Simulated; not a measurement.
All numbers below come from DFT PBE, scalar-relativistic, plane waves, PAW. All cells share a 420 eV cutoff and Γ-centred k meshes spaced about 0.3 Å⁻¹ or finer (0.25 for metals, 2π included). No spin polarisation.

These are static total energies at zero pressure.

Compare these two cells of BRu₄, each relaxed at this level.

1. Space group I4/m (No. 87), tetragonal, a = 6.683 Å, c = 2.735 Å. Around B lie 8 Ru at 2.30 Å; Ru has 2 B at 2.30 Å and 10 Ru at 2.62–2.74 Å.

2. Space group P6_3/mmc (No. 194), hexagonal, a = 2.773 Å, c = 18.585 Å. Around B lie 6 Ru at 2.15 Å; Ru on its first site is surrounded by 3 B at 2.15 Å and 10 Ru at 2.67–2.87 Å; Ru on its second site has 12 Ru at 2.67–2.77 Å.

Question: Which form is favoured at zero pressure, and by what margin per atom?

Answer: Cell 2 is lower, by 33 meV/atom. Cell 1 has space group I4/m (No. 87), 12.2 Å³/atom and no gap on its mesh; cell 2 has space group P6_3/mmc (No. 194), 12.4 Å³/atom and no gap. Counting Ru atoms around B (those within 1.25 times the shortest such distance or 1.15 times the sum of covalent radii), cell 1 has B 8 and cell 2 has B 6. Both come from trial cells of a structure search.

Trial moments fell under 0.15 μB along the way in I4/m and P6_3/mmc; another start might hold them. With atoms moved at random, cell 1 ended within 5 meV/atom of its own energy, in a cell of lower symmetry. With atoms moved at random, cell 2 came back.

Wall-clock times, where recorded: PBE single point (2 runs, 5 to 10 atoms), 8.3 to 9 s each on one thread; PBE cell relaxation (2 runs, 5 to 10 atoms), 64 to 82 s each on one thread; PBE phonon run, 11 min on 3 threads. They ran on Intel Xeon 6975P-C (Granite Rapids). Each time covers all that its run computed. The hosts were shared, and the program was a development build.
